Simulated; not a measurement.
# Property card for ScGa₅N₆

Computed with DFT PBE, scalar-relativistic, plane waves, PAW.

Plane waves to 420 eV, a k mesh through Γ of 12×8×4 on the computed 12-atom cell and Gaussian smearing (0.10 eV); no spin polarisation.

The structure is relaxed at this level of theory with its symmetry kept, and needn't be the ground state of this composition.

```cif
data_structure
_symmetry_space_group_name_H-M 'Pmmm'
_symmetry_Int_Tables_number 47
_cell_length_a 3.0452
_cell_length_b 4.3633
_cell_length_c 9.0888
_cell_angle_alpha 90.000
_cell_angle_beta 90.000
_cell_angle_gamma 90.000
_cell_volume 120.77
loop_
_atom_site_label
_atom_site_type_symbol
_atom_site_symmetry_multiplicity
_atom_site_Wyckoff_symbol
_atom_site_fract_x
_atom_site_fract_y
_atom_site_fract_z
_atom_site_occupancy
Sc1 Sc 1 c 0.00000 0.00000 0.50000 1
Ga1 Ga 2 q 0.00000 0.00000 0.16545 1
Ga2 Ga 2 t 0.50000 0.50000 0.32986 1
Ga3 Ga 1 f 0.50000 0.50000 0.00000 1
N1 N 2 r 0.00000 0.50000 0.16632 1
N2 N 2 s 0.50000 0.00000 0.32447 1
N3 N 1 g 0.00000 0.50000 0.50000 1
N4 N 1 b 0.50000 0.00000 0.00000 1
```

```json
{"Space group": "Pmmm (No. 47)", "Volume per atom": "10.06 Å³", "Formation energy from the elements' standard states (uncorrected)": "-0.263 eV/atom", "Kohn–Sham band gap": "zero, with almost no states at the Fermi level", "Density of states at the Fermi level": "0.0 states/eV per cell", "Orbital (Löwdin) character within 0.5 eV of the Fermi level": "N 2p 91 %"}
```

The cell was found from a structure generator's guess, not taken from experiment. Löwdin shares on free-atom orbitals overweight diffuse shells.

Wall time of the runs with 12 atoms in the input, where recorded: PBE single point, 5 min; PBE cell relaxation, 8.2 min. They ran on one thread of Intel Xeon at 2.5 GHz (Skylake/Cascade Lake). Launch command: `dft run input.yaml --threads 1 --pin off --max-ram 2560MiB --backend cpu --events-out ev --progress --plain --runs-dir out`. The times give a sense of scale, and aren't a controlled comparison. The hosts were shared, and the program was a development build.
